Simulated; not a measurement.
Level of theory: DFT PBE, scalar-relativistic, plane waves, PAW. Several structures of Ba3As2 were relaxed, and the powder pattern of one of them was computed from 10° to 70° in 2θ (λ = 1.5406 Å; lines under 1 % are left out).

Cu Kα1 powder pattern (kinematic, no thermal factors).
```json
{"2θ (°)": "21.83", "relative intensity": "7"}
{"2θ (°)": "24.54", "relative intensity": "39"}
{"2θ (°)": "27.72", "relative intensity": "10"}
{"2θ (°)": "28.24", "relative intensity": "4"}
{"2θ (°)": "29.93", "relative intensity": "100"}
{"2θ (°)": "31.07", "relative intensity": "58"}
{"2θ (°)": "34.55", "relative intensity": "11"}
{"2θ (°)": "35.56", "relative intensity": "8"}
{"2θ (°)": "37.35", "relative intensity": "2"}
{"2θ (°)": "39.60", "relative intensity": "4"}
{"2θ (°)": "40.87", "relative intensity": "1"}
{"2θ (°)": "41.11", "relative intensity": "16"}
{"2θ (°)": "41.25", "relative intensity": "9"}
{"2θ (°)": "42.11", "relative intensity": "4"}
{"2θ (°)": "44.51", "relative intensity": "7"}
{"2θ (°)": "44.86", "relative intensity": "17"}
{"2θ (°)": "46.01", "relative intensity": "9"}
{"2θ (°)": "47.02", "relative intensity": "2"}
{"2θ (°)": "47.14", "relative intensity": "3"}
{"2θ (°)": "49.35", "relative intensity": "5"}
{"2θ (°)": "50.31", "relative intensity": "4"}
{"2θ (°)": "51.16", "relative intensity": "3"}
{"2θ (°)": "52.41", "relative intensity": "26"}
{"2θ (°)": "54.26", "relative intensity": "1"}
{"2θ (°)": "55.46", "relative intensity": "5"}
{"2θ (°)": "57.25", "relative intensity": "7"}
{"2θ (°)": "58.41", "relative intensity": "3"}
{"2θ (°)": "58.51", "relative intensity": "17"}
{"2θ (°)": "59.18", "relative intensity": "1"}
{"2θ (°)": "60.32", "relative intensity": "3"}
{"2θ (°)": "61.08", "relative intensity": "5"}
{"2θ (°)": "62.01", "relative intensity": "3"}
{"2θ (°)": "62.19", "relative intensity": "5"}
{"2θ (°)": "63.21", "relative intensity": "13"}
{"2θ (°)": "65.04", "relative intensity": "2"}
{"2θ (°)": "65.39", "relative intensity": "2"}
{"2θ (°)": "65.94", "relative intensity": "3"}
{"2θ (°)": "67.64", "relative intensity": "3"}
{"2θ (°)": "68.07", "relative intensity": "9"}
{"2θ (°)": "69.50", "relative intensity": "2"}
```

Question: Which structure gives it?
A.

```
Ba As
1.0
     4.04012    2.33256    3.94447
    -4.04012    2.33256    3.94447
     0.00000   -4.66513    3.94447
Ba As
3 2
Cartesian
  1.6901 2.3326 3.9445
  -2.8651 0.2974 3.9445
  1.1750 -2.6300 3.9445
  0.0000 0.0000 9.4568
  0.0000 0.0000 2.3766
```

B.

```
Ba As
1.0
     9.09597    0.00000    0.00000
     0.00000    9.09597    0.00000
     0.00000    0.00000    4.38740
Ba As
6 4
Direct
  0.50000 0.50000 0.00000
  0.00000 0.00000 0.00000
  0.63394 0.13394 0.50000
  0.36606 0.86606 0.50000
  0.13394 0.36606 0.50000
  0.86606 0.63394 0.50000
  0.16963 0.66963 0.00000
  0.83037 0.33037 0.00000
  0.66963 0.83037 0.00000
  0.33037 0.16963 0.00000
```

C.

```
Ba As
1.0
     4.17818    2.41228    7.32253
    -4.17818    2.41228    7.32253
     0.00000   -4.82455    7.32253
Ba As
6 4
Direct
  0.54375 0.95625 0.25000
  0.25000 0.54375 0.95625
  0.95625 0.25000 0.54375
  0.45625 0.04375 0.75000
  0.75000 0.45625 0.04375
  0.04375 0.75000 0.45625
  0.35447 0.35447 0.35447
  0.14553 0.14553 0.14553
  0.64553 0.64553 0.64553
  0.85447 0.85447 0.85447
```

Answer: B. Its strongest line, at 2θ = 29.93°, has d = λ/(2 sin θ) = 2.983 Å and is the (2 1 1) reflection of the conventional P4/mbm cell with a = 9.096 Å, c = 4.387 Å. The others have their strongest lines at 31.7° (A); 24.5° (C).

The cells needn't be stable.
